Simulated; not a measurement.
Level of theory: DFT PBE, scalar-relativistic, plane waves, PAW. Settings: cutoff 420 eV, Γ-centred meshes spaced at most about 0.3 Å⁻¹, and about 0.25 Å⁻¹ or finer for metals (2π included), Gaussian smearing. No spin polarisation.

All energies are static (0 K, no zero-point motion).

Question: Order these relaxed structures of Nb2SiN2 by energy, lowest first, with the energy over the lowest of them.
A.

```xyz
5
Lattice="4.1506 0.0000 0.0000 0.0000 4.1506 0.0000 0.0000 0.0000 3.5261" Properties=species:S:1:pos:R:3 pbc="T T T"
Nb    0.0000    2.0753    0.0000
Nb    2.0753    0.0000    0.0000
Si    0.0000    0.0000    1.7631
N     2.0753    2.0753    1.0865
N     2.0753    2.0753    2.4396
```

B.

```xyz
5
Lattice="3.4730 0.0000 0.0000 -1.7365 3.0077 0.0000 0.0000 0.0000 6.5190" Properties=species:S:1:pos:R:3 pbc="T T T"
Nb    0.0000    2.0051    1.9329
Nb    1.7365    1.0026    4.5861
Si    0.0000    0.0000    0.0000
N     0.0000    2.0051    4.1123
N     1.7365    1.0026    2.4067
```

Answer: B (0 meV/atom), A (391 meV/atom). Forms: B P-3m1; A P4/mmm. A holds N–N pairs (shortest 1.35 Å); in B the shortest N–N distance is 2.63 Å. Both come from invented guesses.

Cells relaxed within their symmetry can be saddle points. Some structure types and database cells were kept out of the candidates from the start, so a known form may be missing.
